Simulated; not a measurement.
Step by step: TePd, relaxation of cell and atoms

The calculation used an electronic-structure code, DFT, PBE, PAW with the program's default frozen-core files, scalar-relativistic.

Command: `dft run input.yaml --threads 1 --pin off --max-ram 3072MiB --backend cpu --events-out ev --progress --plain --runs-dir out` The run took about 86 s on 1 thread of a shared machine.

```yaml
crystal:
  lattice:
    - [4.4331101695, 0.0, 0.0]
    - [-2.2165550848, 3.8391860246, 0.0]
    - [0.0, 0.0, 7.2259695763]
  atoms:
    - { symbol: Pd, position: [0.3333333333, 0.6666666667, 0.0] }
    - { symbol: Pd, position: [0.6666666667, 0.3333333333, 0.5] }
    - { symbol: Te, position: [0.3333333333, 0.6666666667, 0.376] }
    - { symbol: Te, position: [0.6666666667, 0.3333333333, 0.876] }
kpoints:
  mp_grid: { grid: [9, 9, 5] }
scf:
  occupations: { method: fermi_dirac, width: 0.08 }
hamiltonian:
  xc: pbe
  pseudopotentials: { kind: paw }
output:
  forces: true
  stress: true
relax:
  f_tol: 0.005
  max_steps: 80
  cell: {}
```

Spin polarisation is left out, and whether a magnetic state lies lower isn't shown here.

Spin–orbit coupling is left out, though it moves levels of the heavy atoms by tenths of an eV or more.

The cell is built from the wurtzite type as a first guess.

The cutoff is 420 eV; energies and pressures of the walk include the program's estimate of the Pulay term.

Each frame lists the cell vectors (Å), then Cartesian positions (Å) and forces (eV/Å). Free energies count from the first step, -27905.9826 eV.

The walk took 7 evaluations in all; steps that aren't listed are left out.

Step 1: E = 0.0 meV, P = -5.07 GPa

```
cell 4.4331 0.0000 0.0000 -2.2166 3.8392 0.0000 0.0000 0.0000 7.2260
Pd    0.0000    2.5595    0.0000     0.000   0.000   0.047
Pd    2.2166    1.2797    3.6130     0.000   0.000   0.047
Te    0.0000    2.5595    2.7170     0.000   0.000  -0.047
Te    2.2166    1.2797    6.3299     0.000   0.000  -0.047
```

Step 2: E = -167.5 meV, P = 3.00 GPa

```
cell 4.2397 0.0000 0.0000 -2.1198 3.6717 0.0000 0.0000 0.0000 6.8732
Pd    0.0000    2.4478    0.0037     0.000   0.000  -0.056
Pd    2.1198    1.2239    3.4403     0.000   0.000  -0.056
Te    0.0000    2.4478    2.5807     0.000   0.000   0.056
Te    2.1198    1.2239    6.0173     0.000   0.000   0.056
```

Step 3:

```
cell 4.3147 0.0000 0.0000 -2.1573 3.7366 0.0000 0.0000 0.0000 6.9727
Pd    0.0000    2.4911   -0.0025
Pd    2.1573    1.2455    3.4839
Te    0.0000    2.4911    2.6242
Te    2.1573    1.2455    6.1105
```

Step 4: E = -208.6 meV, P = -0.03 GPa

```
cell 4.3146 0.0000 0.0000 -2.1573 3.7366 0.0000 0.0000 0.0000 6.9124
Pd    0.0000    2.4910   -0.0092     0.000   0.000   0.001
Pd    2.1573    1.2455    3.4469     0.000   0.000   0.001
Te    0.0000    2.4910    2.6083     0.000   0.000  -0.001
Te    2.1573    1.2455    6.0645     0.000   0.000  -0.001
```

Step 5: E = -211.8 meV, P = 0.01 GPa

```
cell 4.3638 0.0000 0.0000 -2.1819 3.7792 0.0000 0.0000 0.0000 6.7405
Pd    0.0000    2.5195   -0.0396     0.000   0.000   0.010
Pd    2.1819    1.2597    3.3307     0.000   0.000   0.010
Te    0.0000    2.5195    2.5740     0.000   0.000  -0.010
Te    2.1819    1.2597    5.9442     0.000   0.000  -0.010
```

(1) Give the energy and forces of step 3.

(2) How does the relaxation end?

Results:

(1) E = -205.1 meV, P = -0.58 GPa
```
Pd    0.0000    2.4911   -0.0025     0.000   0.000   0.005
Pd    2.1573    1.2455    3.4839     0.000   0.000   0.005
Te    0.0000    2.4911    2.6242     0.000   0.000  -0.005
Te    2.1573    1.2455    6.1105     0.000   0.000  -0.005
```

(2) It converges, with a = 4.357 Å, b = 4.357 Å, c = 6.765 Å, α = 90.00°, β = 90.00°, γ = 120.00° (conventional cell, space group P6_3mc). The last solve (on a basis chosen afresh for the final cell, so its energy is not quite comparable) gives E = -209.0 meV, P = 0.00 GPa:
```
cell 4.3574 0.0000 0.0000 -2.1787 3.7736 0.0000 0.0000 0.0000 6.7647
Pd    0.0000    2.5158   -0.0347     0.000   0.000   0.002
Pd    2.1787    1.2579    3.3476     0.000   0.000   0.002
Te    0.0000    2.5158    2.5782     0.000   0.000  -0.002
Te    2.1787    1.2579    5.9605     0.000   0.000  -0.002
```
